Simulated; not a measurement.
Computed with DFT PBE, scalar-relativistic, plane waves, PAW. Settings: cutoff 420 eV, Γ-centred meshes spaced at most about 0.3 Å⁻¹, and about 0.25 Å⁻¹ or finer for metals (2π included), Gaussian smearing. No spin polarisation.

Each guess is relaxed in cell and atoms at zero pressure, on a coarse mesh first where it starts far from rest and then on a converged one. The steps can't lower the symmetry of the start, but it can rise. Energies are static (0 K, no zero-point motion).

Two unrelaxed guesses for TeO5:

A.

Space group P6/mmm (No. 191). a = 4.972 Å, b = 4.972 Å, c = 4.073 Å, α = 90.00°, β = 90.00°, γ = 120.00°
```csv
atom,site,symmetry,x,y,z
Te,1a,6/mmm,0.0000,0.0000,0.0000
O,3g,mmm,0.5000,0.0000,0.5000
O,2c,-6m2,0.3333,0.6667,0.0000
```

B.

Space group P4/mmm (No. 123). a = 2.715 Å, b = 2.715 Å, c = 11.500 Å, α = 90.00°, β = 90.00°, γ = 90.00°
| atom | site | symmetry | x | y | z |
| --- | --- | --- | --- | --- | --- |
| Te | 1c | 4/mmm | 0.5000 | 0.5000 | 0.0000 |
| O | 2h | 4mm | 0.5000 | 0.5000 | 0.3345 |
| O | 2g | 4mm | 0.0000 | 0.0000 | 0.1760 |
| O | 1b | 4/mmm | 0.0000 | 0.0000 | 0.5000 |

Question: Do they relax into the same structure? If not, which is lower?

Answer: No. B ends lower, by 110 meV/atom. A: P6/mmm at 14.5 Å³/atom → P6/mmm at 12.4 Å³/atom; B: P4/mmm at 14.1 Å³/atom → P4/mmm at 16.2 Å³/atom. Counting O atoms around Te (those within 1.25 times the shortest such distance or 1.15 times the sum of covalent radii, 1.27 where that leaves under three; the shortest distance is added where it exceeds 1.18 times the sum of covalent radii), the end of A has Te 6 and the end of B has Te 8 from 2.4 Å. The end of B holds Te–Te nets (shortest 3.01 Å) and O–O pairs (shortest 1.22 Å, as in O₂); in the end of A the shortest Te–Te distance is 3.80 Å and the shortest O–O distance is 1.90 Å. End of A. Conventional cell: a = 3.797 Å, c = 5.955 Å. Around Te lie 6 O at 2.19 Å; O on a site of symmetry mmm has 4 O at 1.90 Å (long against the sum of covalent radii); around O on a site of symmetry -6m2 lie 3 Te at 2.19 Å and 3 O at 2.19 Å. End of B. Conventional cell: a = 3.008 Å, c = 10.766 Å. Te is surrounded by 8 O at 2.45 Å and 4 Te at 3.01 Å; O on a site of symmetry 4mm is surrounded by 1 O at 1.22 Å and 4 O at 2.21 Å; O on a second site of symmetry 4mm is surrounded by 1 O at 2.43 Å, 4 Te at 2.45 Å and 4 O at 3.01 Å; 1 more site not described.

Ends held by symmetry can be saddle points. Neither end is the lowest form computed: that has space group P-31m (No. 162) and lies 1.27 eV/atom below the better end. Even the lowest of the cells shown lies +0.85 eV/atom against the elements. No dispersion correction is applied, so the spacing and binding between layers, chains or molecules are poorly described (P4/mmm, P6/mmm), and this can change margins and order among such cells. Spin–orbit coupling, which can matter for Te, is left out. O stands nearly free of neighbours here, and without spin polarisation the energy of such atoms comes out too high. Some types were kept out of the candidates beforehand, so the set may lack a known form.
